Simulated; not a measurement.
A band-structure calculation of an ordered 4-atom cell of B2AsN on the zincblende lattice (P-4m2) with a PAW code, at the level PBE. Cell and atoms come from a relaxation with r2SCAN.

```yaml
crystal:
  lattice:
    - [2.988649549, 0.0, 0.0]
    - [0.0, 2.988649549, 0.0]
    - [0.0, 0.0, 4.274472671]
  atoms:
    - { symbol: "N", position: [0.0, 0.0, 0.0] }
    - { symbol: B, position: [0.0, 0.5, 0.8013540279] }
    - { symbol: As, position: [0.5, 0.5, 0.5] }
    - { symbol: B, position: [0.5, 0.0, 0.1986459721] }
kpoints:
  mp_grid: { grid: [8, 8, 6] }
  band_path:
    path:
      - [[0.0, 0.0, 0.0], [1.383757436054e-51, 0.5, 4.676276418209e-68], [0.5, 0.5, 3.273896777679e-33], [0.0, 0.0, 0.0], [9.875064007851e-50, 0.0, 0.5], [9.875064007851e-50, 0.5, 0.5], [0.5, 0.5, 0.5], [9.875064007851e-50, 0.0, 0.5]]
      - [[1.383757436054e-51, 0.5, 4.676276418209e-68], [9.875064007851e-50, 0.5, 0.5]]
      - [[0.5, 0.5, 3.273896777679e-33], [0.5, 0.5, 0.5]]
    npoints: 10
hamiltonian:
  xc: pbe
scf:
  occupations: { method: fermi_dirac, width: 0.02 }
  n_extra_bands: 5
output:
  forces: true
  stress: true
  eigenvalues: true
```

In the abridged output below, numbers in square brackets stand for lines, or ends of lines, that were taken out.
```
scf.n_extra_bands = 5 over 13 filled bands (N_el = 26.0): the run solves 18 bands
Functional definition: PBE
Crystal: 4 atoms, lattice volume = 38.180 Å³
Basis set: ecut = 420 eV, 715 PW (Γ)
Symmetry: 8 space group operations
Space group: P-4m2 (ITA 115)
k-points: 60 of 384 (time reversal used)
SCF 1 converged in 6 iterations: F = -5551.507287 eV  dr2 = 4.15e-9
SCF converged after 6 iterations
Free energy (F): -5551.507287 eV
Internal energy: -5551.507065 eV  (E = F + TS)
E sigma→0 (E₀):  -5551.507176 eV
Entropy (-TS):   -0.000222 eV (-0.056 meV/atom)
[1]
--- Forces (eV/Å), atoms counted from 1 ---
  atom   1  N       0.00000      0.00000      0.00000
  atom   2  B       0.00000      0.00000      0.27231
  atom   3  As      0.00000      0.00000      0.00000
  atom   4  B       0.00000      0.00000    -0.27231
--- Stress (GPa, compression-positive) ---
        2.191429       0.000000       0.000000
        0.000000       2.191429       0.000000
        0.000000       0.000000       3.307039
  P = ⅓ Tr σ = 2.5633 GPa (25.633 kbar)
--- Band table (eV; the first three rows and the last of 60) ---
[2]
```

The rows of the band table are 0: (0, 0, 0) = Γ, 1: (0, 0, 1/6), 2: (0, 0, 1/3), 59: (-1/2, -1/2, -1/2) = A.

Question: What stood in the gaps? They hold the Fermi energy and the band table.

Answer:
```
[1]
Fermi energy:    12.521197 eV
[2]
  k-point 0: bands = […, 2.7984, 6.2044, 6.2044, 11.1949, 12.4934, 12.5105, 12.5105, 15.3068, 16.5874, 16.6061, …]
  k-point 1: bands = […, 3.5776, 6.2891, 6.2891, 10.4514, 12.0428, 12.0428, 12.8475, 15.4731, 16.5295, 17.2346, …]
  k-point 2: bands = […, 5.1390, 6.4783, 6.4783, 9.0406, 11.2828, 11.2828, 13.2876, 15.4342, 17.1091, 18.4212, …]
  k-point 59: bands = […, 3.2959, 3.2959, 5.5680, 5.5680, 5.6600, 5.9029, 17.0433, 18.0307, 18.0307, 19.4275, …]
```
The trailing digits, and the zero of the energies, depend on the potentials and thresholds.

With PBE the gap closes, the bands meeting at Γ. With the atoms held, the mean pressure is +2.56 GPa (compression positive). The largest force is 0.27 eV/Å.

Run as `dft run input.yaml --threads 2 --pin off --max-ram 2211MiB --backend cpu --events-out ev --progress --plain --runs-dir out`.

Values at 0 K without nuclear motion; spin polarisation is off, and the phase may be a hypothetical one.

Spin-orbit coupling is left out.

Wall-clock times with 4 atoms in the input: PBE band structure, 2.8 s; r2SCAN relaxation, 12 s; PBE relaxation, 14 s. They ran on 2 threads (processor not recorded). This isn't a like-for-like benchmark. The program was a development build.
